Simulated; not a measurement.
## Calculated with an electronic-structure code: HgPd, relaxation

Launch command:

```bash
dft run input.yaml --threads 1 --pin off --max-ram 2560MiB --backend cpu --events-out ev --progress --plain --runs-dir out
```

input.yaml:

```yaml
crystal:
  lattice:
    - [4.536529, 0.0, 0.0]
    - [0.0, 4.536529, 0.0]
    - [0.0, 0.0, 3.70225]
  atoms:
    - { symbol: Hg, position: [0.0, 0.5, 0.5] }
    - { symbol: Hg, position: [0.5, 0.0, 0.5] }
    - { symbol: Pd, position: [0.0, 0.0, 0.0] }
    - { symbol: Pd, position: [0.5, 0.5, 0.0] }
  symmetry: { tolerance: 0.0003 }
kpoints:
  mp_grid: { grid: [4, 4, 5], shift: [0, 0, 0] }
magnetization:
  spin_polarized: false
scf:
  occupations: { method: fermi_dirac }
hamiltonian:
  pseudopotentials: { kind: paw }
  xc: pbe
basis:
  ecutwfc: "18.4 Ry"
output:
  forces: true
  stress: true
  eigenvalues: true
relax:
  max_steps: 40
  cell: {}
```

Origin of the cell: a known structure type with other elements, at an estimated volume, so it need not be a known compound.

The smearing width isn't typed, so it takes its default of 0.1 eV.

Output (shortened):

```
Warning: basis.ecutwfc = 250.344753 eV is below the records' recommended 420 eV, and the density's cutoff is lower with it unless basis.ecutrho_ratio is high enough to keep the records' densi […]
The last accepted step is kept in <dir> (removed where the run ends without a failure and the disk answers)
Pseudopotentials: kind: paw
Pseudopotential: Hg, paw, valence charge 20, recommended cutoff 420 eV (normal), Hg.paw
Pseudopotential: Pd, paw, valence charge 18, recommended cutoff 420 eV (normal), Pd.paw
Functional definition: PBE
  exchange = pbe_x(kappa = kappa, mu = beta*pi^2/3)
  correlation = pbe_c(beta = beta)
Crystal: 4 atoms, lattice volume = 76.193 Å³
Basis set: ecut = 250.344753 eV, 701 PW (Γ), exchange–correlation on 48×48×40 points (8 copies of the dense FFT grid, shifted against one another)
Bands: 46, of which v1, the nominal top of the filled ones, is band 38 counted from 1 (37 counted from 0)
Symmetry: 32 space group operations
[… 6 lines left out …]
Initial density: superposition of atomic densities (neutral atoms: chi_scale 0, normalization atom), corrected by the library's trained network
Functional: x = pbe(κ = 0.804, μ = 0.219515), c = pbe(β = 0.066725)
SCF iter   1: F=—  HF=-41567.411231 eV  Δρ=4.04e-2  dr2=5.48e-1  defer=11
SCF iter   2: F=—  HF=-41567.222406 eV  Δρ=1.62e-2  dr2=5.67e-2  defer=27
SCF iter   3: F=—  HF=-41567.212431 eV  Δρ=3.81e-3  dr2=5.99e-3  defer=27
SCF iter   4: F=—  HF=-41567.212491 eV  Δρ=3.22e-4  dr2=5.71e-5  defer=27
SCF iter   5: F=—  HF=-41567.212452 eV  Δρ=7.12e-5  dr2=2.12e-6  defer=27
SCF iter   6: F=—  HF=-41567.212453 eV  Δρ=1.24e-5  dr2=1.32e-7
SCF iter   7: F=-41567.212453 eV  HF=-41567.212453 eV  Δρ=2.36e-6  dr2=3.29e-9
relax step   1: F+E_penalty+E_count = -41567.212453 eV  Δ(F+E_penalty+E_count) = +0.000e0 eV  max|allowed force component| = 0.0 eV/Å  Δτ_max = 0.0000 Å  P = -4.603 GPa  Ω = 76.193 Å³  (7 SCF […]
relax step   2: F+E_penalty+E_count = -41570.411071 eV  Δ(F+E_penalty+E_count) = -3.199e0 eV  max|allowed force component| = 0.0 eV/Å  Δτ_max = 0.0000 Å  P = +52.926 GPa  Ω = 68.641 Å³  energ […]
relax step   3: F+E_penalty+E_count = -41567.586436 eV  Δ(F+E_penalty+E_count) = -3.740e-1 eV  max|allowed force component| = 0.0 eV/Å  Δτ_max = 0.0000 Å  P = +0.418 GPa  Ω = 75.547 Å³  energ […]
[… 36 lines left out …]
relax step  40: F+E_penalty+E_count = -41567.295517 eV  Δ(F+E_penalty+E_count) = -2.122e-2 eV  max|allowed force component| = 0.0 eV/Å  Δτ_max = 0.0000 Å  P = -0.037 GPa  Ω = 73.185 Å³  energ […]
relax step  41: F+E_penalty+E_count = -41567.250003 eV  Δ(F+E_penalty+E_count) = +4.551e-2 eV  max|allowed force component| = 0.0 eV/Å  Δτ_max = 0.0000 Å  P = -0.148 GPa  Ω = 73.185 Å³  stress off target by 4.17e-1 GPa […]
Error: variable-cell relaxation did not converge after 41 `relax_step` rows, as none of its last 12 fresh-basis SCF(s) at a relaxed cell met both thresholds with a finite energy. The last mis […]
SCF 41 converged in 6 iterations: F = -41567.250003 eV  dr2 = 9.82e-12
basis re-selected at this cell: Δ(F+E_penalty+E_count) = +4.551e-2 eV, ΔP = -0.111 GPa vs the last step (what re-selecting the basis moved, of the pressure what is left beyond the Pulay corre […]
Step failed. What follows is not a result of the run: it is the report of the last solve that finished, which converged after 6 SCF iterations.
Free energy (F): -41567.250003 eV
Harris-Foulkes:  -41567.250003 eV  (|F-HF|=1.46e-11)
Internal energy: -41567.226176 eV  (E = F + TS)
E sigma→0 (E₀):  -41567.238089 eV
Entropy (-TS):   -0.023827 eV (-5.957 meV/atom)
[… 18 lines left out …]
  atom   2  Hg    -0.000000    -0.000000     0.000000
  atom   3  Pd     0.000000     0.000000     0.000000
  atom   4  Pd    -0.000000     0.000000     0.000000
  max |Σ_I F_I| component: 0.0 eV/Å
--- Stress (GPa, compression-positive) ---
       -0.416687      -0.000000       0.000000
       -0.000000      -0.416687       0.000000
        0.000000       0.000000       0.389338
  P = ⅓ Tr σ = -0.1480 GPa (-1.480 kbar)
End of that report.
this run last wrote the structure of step 41 to <dir>
```

The calculation stopped without meeting its thresholds.

Caveats: no spin-orbit coupling, though heavy elements are present; settings drawn outside the advised range, so the result may not be the system's; the cutoff lies below the datasets' advice; the k mesh is coarse if the cell is a metal.

Time: 41 s of wall time on 1 CPU thread(s) of a shared host, from the program's own first density.
